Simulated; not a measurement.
## Structure search for Zr3H

Level of theory: DFT PBE, scalar-relativistic, plane waves, PAW. All cells share a 420 eV cutoff and Γ-centred k meshes spaced at most about 0.3 Å⁻¹ (about 0.25 or finer for metals, 2π included). No spin polarisation.

The zero of energy is the elements' standard structures at the same level (H₂ as a molecule); no fitted shifts are applied.

All energies are static (0 K, no zero-point motion). Larger cells and other orderings weren't all tried, so the list isn't exhaustive. For metals, differences of a few meV/atom aren't resolved. With hydrogen, zero-point motion can shift formation energies by some tens of meV/atom.

Invented guesses were relaxed alike, and ends that match in structure were merged. ΔE counts from the first row. Coordination counts Zr atoms around H (those within 1.25 times the shortest such distance or 1.15 times the sum of covalent radii). The ends were matched against large subsets of the Crystallography Open Database and the Materials Project, so a missing match doesn't prove that a structure is unreported.

```csv
#,reached from,type and space group,atoms,Å³/atom,coordination,ΔE (meV/atom),gap on mesh (eV),in databases
1,"a relaxed cell, shaken at random and relaxed again",Cmc2_1 (No. 36),8,18.3,H 4,0,0.00,no match
2,a cell proposed by chemical analogy,P3m1 (No. 156),4,18.4,H 4,7,0.00,no match
3,a cell proposed by chemical analogy,P6_3mc (No. 186),8,18.4,H 4,13,0.00,no match
4,"a relaxed cell, shaken at random and relaxed again",C2 (No. 5),8,17.9,H 5,23,0.00,no match
5,a cell proposed by chemical analogy,P6_322 (No. 182),8,17.9,H 6,37,0.00,no match
6,Co3H type (P6_3/mmc),P6_3/mmc (No. 194),8,17.8,H 6,39,0.00,no match
7,random cell,P3m1 (No. 156),4,18.0,H 6,82,0.00,no match
8,a cell proposed by chemical analogy,Cmcm (No. 63),8,17.7,H 6,106,0.00,no match
```

The lowest: Space group Cmc2_1 (No. 36), orthorhombic, a = 3.346 Å, b = 5.486 Å, c = 15.936 Å. Zr on its first site has 1 H at 2.07 Å, 11 Zr at 3.13–3.35 Å, 2 H at 3.34 Å and 1 Zr at 3.79 Å; around Zr on its second site lie 3 H at 2.05–2.08 Å, 11 Zr at 3.19–3.35 Å, 1 H at 3.68 Å and 1 Zr at 3.79 Å; around Zr on its third site lie 12 Zr at 3.13–3.35 Å and 1 H at 3.45 Å; H is surrounded by 4 Zr at 2.05–2.08 Å, 6 H at 3.21–3.35 Å and 3 Zr at 3.34–3.45 Å. Its energy over the elements is −0.14 eV/atom. Whether it is stable depends on the other phases of the system, which aren't compared here. An observed structure of this formula, if there is one, may be missing.

```xyz
8
Lattice="1.6729 -2.7430 0.0000 1.6729 2.7430 0.0000 0.0000 0.0000 15.9358" Properties=species:S:1:pos:R:3 pbc="T T T"
Zr    1.6729    1.2841   15.8733
Zr    1.6729   -1.2562    2.7520
Zr    1.6729    0.7268    5.3599
Zr    1.6729   -1.2841    7.9055
Zr    1.6729    1.2562   10.7199
Zr    1.6729   -0.7268   13.3278
H     1.6729    0.6509    1.9099
H     1.6729   -0.6509    9.8778
```

The second: Space group P3m1 (No. 156), trigonal, a = 3.257 Å, c = 8.023 Å. Zr on its first site is surrounded by 1 H at 2.04 Å and 12 Zr at 3.19–3.43 Å; Zr on its second site has 3 H at 2.05 Å and 12 Zr at 3.19–3.43 Å; Zr on its third site is surrounded by 12 Zr at 3.19–3.26 Å; around H lie 4 Zr at 2.04–2.05 Å. Counting Zr atoms around H, the first and the second both have H 4. Cells relaxed within their symmetry can be saddle points.

```cif
data_structure
_symmetry_space_group_name_H-M 'P3m1'
_symmetry_Int_Tables_number 156
_cell_length_a 3.2574
_cell_length_b 3.2574
_cell_length_c 8.0232
_cell_angle_alpha 90.000
_cell_angle_beta 90.000
_cell_angle_gamma 120.000
_cell_volume 73.73
loop_
_atom_site_label
_atom_site_type_symbol
_atom_site_symmetry_multiplicity
_atom_site_Wyckoff_symbol
_atom_site_fract_x
_atom_site_fract_y
_atom_site_fract_z
_atom_site_occupancy
Zr1 Zr 1 a 0.00000 0.00000 0.99003 1
Zr2 Zr 1 b 0.33333 0.66667 0.34703 1
Zr3 Zr 1 c 0.66667 0.33333 0.66846 1
H1 H 1 a 0.00000 0.00000 0.24448 1
```

Some structure types and database cells were kept out of the candidates from the start, so a known form may be missing.
